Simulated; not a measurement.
Computed with DFT PBE, scalar-relativistic, plane waves, PAW. All cells share a 420 eV cutoff and Γ-centred k meshes spaced about 0.3 Å⁻¹ or finer (0.25 for metals, 2π included). No spin polarisation.

All energies are static (0 K, no zero-point motion).

Two forms of SiSn₂ were relaxed alike.

A. Space group P-3m1 (No. 164), trigonal, a = 4.424 Å, c = 10.876 Å. Si has 1 Si at 2.37 Å and 3 Sn at 2.69 Å; Sn on its first site has 3 Si at 2.69 Å and 1 Sn at 2.87 Å; Sn on its second site has 4 Sn at 2.79–2.87 Å.

B. Space group Imma (No. 74), orthorhombic, a = 4.366 Å, b = 13.279 Å, c = 6.284 Å. Around Si lie 2 Si at 2.49 Å and 2 Sn at 2.63 Å; Sn has 1 Si at 2.63 Å and 3 Sn at 2.83–2.86 Å.

**Question.** Which form is favoured at zero pressure, and by what margin per atom?

**Answer.** A is lower, by 15 meV/atom. A has Si and Sn ordered on diamond sites, space group P-3m1 (No. 164), 30.7 Å³/atom and no gap on its mesh; B has Si and Sn ordered on diamond sites, space group Imma (No. 74), 30.4 Å³/atom and no gap. Counting Si atoms around Sn (those within 1.25 times the shortest such distance or 1.15 times the sum of covalent radii; a plus sign parts nearer from farther groups; the shortest distance is added where it exceeds 1.18 times the sum of covalent radii; a slash parts the counts of unlike sites), A has Sn 3/3+3 from 4.5 Å and B has Sn 1. Even the lower one lies +0.11 eV/atom against the reference forms of the elements (uncorrected), so neither is stable at this level. Both come from trial cells of a structure search.

The zero gap of P-3m1, Imma may come from the functional, which often closes small gaps, or the cell may be a true semimetal. With atoms moved at random, A came back. B had no clear such test and can be a saddle point.

A is the lower of the two orderings, by 15 meV/atom, though both build on the same tetrahedral network. The difference probably lies in how each accommodates the size mismatch between Si and Sn. In A the Si–Si bond, at 2.37 Å, stays close to its length in elemental silicon, whereas in B the Si–Si contacts are stretched to 2.49 Å, which is costly for the stiffest bond in the network. A pays for this with longer Si–Sn bonds, 2.69 Å against 2.63 Å, so the small margin reflects a balance of strains rather than a different kind of bonding.

The positive energy relative to the elements fits the well-known poor miscibility of silicon and tin. The two are isovalent and close in electronegativity, so mixed bonds gain little ionic stabilisation to offset the misfit strain. B's slightly smaller volume means that compression would initially narrow A's advantage. The comparison doesn't show whether either ordering would be preferred to a random alloy, which configurational entropy favours at growth temperatures.

Wall-clock times, where recorded: PBE cell relaxation (2 runs, 6 atoms), 2.7 min each on one thread; PBE phonon run, 9.5 min on 3 threads. They ran on Intel Xeon Platinum 8488C (Sapphire Rapids). Launch command of the longest: `dft run input.yaml --threads 3 --pin off --max-ram 7680MiB --backend cpu --events-out ev --progress --plain --runs-dir out`. This isn't a like-for-like benchmark. The hosts were shared, so the times are rough. The program was a development build.
